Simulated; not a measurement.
These are results of DFT PBE, scalar-relativistic, plane waves, PAW, not measurements. The screen uses 420 eV, coarse Γ-centred meshes (up to 0.6 Å⁻¹ on the start cell), Gaussian smearing of 0.2 eV, tolerances of 0.08 eV/Å and 0.8 GPa and 16 steps at most, with the symmetry of each start kept. No spin polarisation. Energies are free energies per atom, good to about 0.1 eV/atom between metallic cells, end volumes are rough, and groups of ends are read at 0.1 Å.

Two trial cells of Al2W3, not yet relaxed:

A.

Space group R-3m:H (No. 166). a = 3.486 Å, b = 3.486 Å, c = 24.237 Å, α = 90.00°, β = 90.00°, γ = 120.00°
```json
{"atom": "Al", "site": "6c", "symmetry": "3m", "x": "0.6667", "y": "0.3333", "z": "0.7333"}
{"atom": "W", "site": "3a", "symmetry": "-3m", "x": "0.0000", "y": "0.0000", "z": "0.0000"}
{"atom": "W", "site": "6c", "symmetry": "3m", "x": "0.3333", "y": "0.6667", "z": "0.8762"}
```

B.

Space group P4/mbm (No. 127). a = 6.805 Å, b = 6.805 Å, c = 4.076 Å, α = 90.00°, β = 90.00°, γ = 90.00°
```csv
atom,site,symmetry,x,y,z
Al,4g,m.2m,0.1729,0.6729,0.0000
W,4h,m.2m,0.6287,0.1287,0.5000
W,2b,4/m..,0.5000,0.5000,0.5000
```

Question: Does the order of the two change on relaxation?

Answer: As given, B is lower by 0.40 eV/atom. Relaxed, A is lower by 0.45 eV/atom, so the order turns round. A goes from R-3m at 17.0 Å³/atom to R-3m at 15.8 Å³/atom and gains 0.93 eV/atom. B goes from P4/mbm at 18.9 Å³/atom to P4/mbm at 17.3 Å³/atom and gains 0.08 eV/atom. The closest pair in A goes from Al–W at 2.44 Å to Al–W, Al–Al and W–W at 2.80 Å. The closest pair in B goes from W–W at 2.48 Å to W–W at 2.56 Å. At the end: counting all near atoms (those within 1.25 times the shortest distance at each site; a plus sign parts nearer from farther groups; a slash parts the counts of unlike sites), A has Al 12, W 12 and B has Al 11, W 9/4+8. The lowest end among all the guesses of this search lies 0.17 eV/atom under the better of the two.

These runs have no spin–orbit coupling, which can matter for W.

Of two of the runs behind this (PBE cell relaxation; inputs of 5 to 10 atoms), the shorter took 34 s of wall time and the longer 51 s, on one thread of Intel Xeon Platinum 8259CL (Skylake/Cascade Lake). Launch command: `dft run input.yaml --threads 1 --pin off --max-ram 2560MiB --backend cpu --events-out ev --progress --plain --runs-dir out`. The hosts were shared with other jobs. The program was a development build.
